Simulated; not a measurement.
Method: DFT PBE, scalar-relativistic, plane waves, PAW. All cells share a 420 eV cutoff and Γ-centred k meshes spaced about 0.3 Å⁻¹ or finer (0.25 for metals, 2π included). No spin polarisation in the final relaxations.

These are static total energies at zero pressure. All come from trial cells, and lower structures may exist.

**Question.** Which of these relaxed structures of Li₆ZrN is the lowest in energy?
A.

```xyz
8
Lattice="-3.7880 3.7880 2.2292 3.7880 -3.7880 2.2292 3.7880 3.7880 -2.2292" Properties=species:S:1:pos:R:3 pbc="T T T"
Li    1.3818    1.3818    2.2292
Li    2.4062    2.4062    0.0000
Li   -1.3818    1.3818    2.2292
Li    1.3818   -1.3818    2.2292
Li    0.0000    3.7880    1.1146
Li    3.7880    0.0000    1.1146
Zr    0.0000    0.0000    0.0000
N     0.0000    0.0000    2.2292
```

B.

```xyz
8
Lattice="-1.5795 1.5795 13.9908 1.5795 -1.5795 13.9908 1.5795 1.5795 -13.9908" Properties=species:S:1:pos:R:3 pbc="T T T"
Li    0.0000    0.0000   16.0646
Li    0.0000    0.0000   11.9170
Li    0.0000    0.0000    8.0168
Li    0.0000    0.0000    3.9211
Li    0.0000    0.0000   19.9648
Li    0.0000    0.0000   24.0605
Zr    0.0000    0.0000    0.0000
N     0.0000    0.0000   13.9908
```

C.

```xyz
16
Lattice="3.2168 0.0000 0.0000 0.0000 3.2168 0.0000 0.0000 0.0000 27.7553" Properties=species:S:1:pos:R:3 pbc="T T T"
Li    0.0000    1.6084   22.7679
Li    0.0000    1.6084   18.7998
Li    1.6084    0.0000    4.9874
Li    1.6084    0.0000    8.9555
Li    1.6084    0.0000   24.6161
Li    0.0000    1.6084    3.1392
Li    1.6084    0.0000   20.7438
Li    1.6084    0.0000   16.8290
Li    1.6084    0.0000   12.9028
Li    0.0000    1.6084   10.9263
Li    0.0000    1.6084    7.0115
Li    0.0000    1.6084   14.8525
Zr    1.6084    0.0000    1.1102
Zr    0.0000    1.6084   26.6451
N     1.6084    0.0000   26.6433
N     0.0000    1.6084    1.1120
```

**Answer.** C. It has space group P4/nmm (No. 129); the next, B, with space group I4/mmm (No. 139), lies 54 meV/atom higher. Counting Li or Zr atoms around N (for each partner element, those within 1.25 times its shortest distance or 1.15 times the sum of covalent radii, where it is the nearest in units of that sum or under 1.3; a plus sign parts groups by distance over the sum of covalent radii), the lowest has N 6 and the next has N 4+2.

Cells relaxed within their symmetry can be saddle points. Some structure types and database cells were kept out of the candidates from the start, so a known form may be missing.

Timing: 6 of the runs behind this (PBE cell relaxation; inputs of 8 to 16 atoms) needed 37 s to 6.3 min of wall time each (median 1.7 min), on one thread of Intel Xeon Platinum 8259CL (Skylake/Cascade Lake). Launch command: `dft run input.yaml --threads 1 --pin off --max-ram 2560MiB --backend cpu --events-out ev --progress --plain --runs-dir out`. The hosts were shared, so the times are rough. The program was a development build.
